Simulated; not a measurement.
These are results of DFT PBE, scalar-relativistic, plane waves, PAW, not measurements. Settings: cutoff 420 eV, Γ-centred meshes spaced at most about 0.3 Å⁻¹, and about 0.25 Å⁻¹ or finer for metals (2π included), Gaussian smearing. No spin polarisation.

Temperature and zero-point effects are left out.

Compare these two cells of TiPdSe4, each relaxed at this level.

A.

```
CELL_PARAMETERS angstrom
6.09949 0.00000 0.00000
0.00000 3.63475 0.00000
-0.01463 0.00000 6.61228
ATOMIC_POSITIONS crystal
Ti 0.00000 0.00000 0.00000
Pd 0.50000 0.50000 0.00000
Se 0.34065 0.00000 0.22452
Se 0.65935 0.00000 0.77548
Se 0.16266 0.50000 0.76805
Se 0.83734 0.50000 0.23195
```

B.

```
CELL_PARAMETERS angstrom
3.64070 0.00000 0.00000
-1.82035 3.15294 0.00000
0.00000 0.00000 13.11153
ATOMIC_POSITIONS crystal
Ti 0.00000 0.00000 0.50000
Pd 0.00000 0.00000 0.00000
Se 0.33333 0.66667 0.89573
Se 0.33333 0.66667 0.38508
Se 0.66667 0.33333 0.61492
Se 0.66667 0.33333 0.10427
```

Question: Which placement of the atoms is lower in energy, and by how much?

Answer: B is lower, by 43 meV/atom. The two share one framework of sites and differ in which element sits where. A has Ti and Pd ordered on cadmium iodide sites, space group P2/m (No. 10), 24.4 Å³/atom and no gap on its mesh; B has Ti and Pd ordered on cadmium iodide sites, space group P-3m1 (No. 164), 25.1 Å³/atom and no gap. Counting Se atoms around Pd and Ti (those within 1.25 times the shortest such distance or 1.15 times the sum of covalent radii, 1.27 where that leaves under three), A and B both have Ti 6, Pd 6. In A, around Ti lie 6 Se at 2.55–2.58 Å; around Pd lie 6 Se at 2.54–2.56 Å; around Se on its first site lie 2 Pd at 2.54 Å and 1 Ti at 2.55 Å; 1 more site not described. In B, Ti is surrounded by 6 Se at 2.59 Å; Pd is surrounded by 6 Se at 2.51 Å; Se on its first site is surrounded by 3 Pd at 2.51 Å; 1 more site not described. Both come from invented guesses.

No dispersion correction is applied, so the spacing and binding between layers, chains or molecules are poorly described (P2/m, P-3m1), and this can change margins and order among such cells. Cells relaxed within their symmetry can be saddle points.
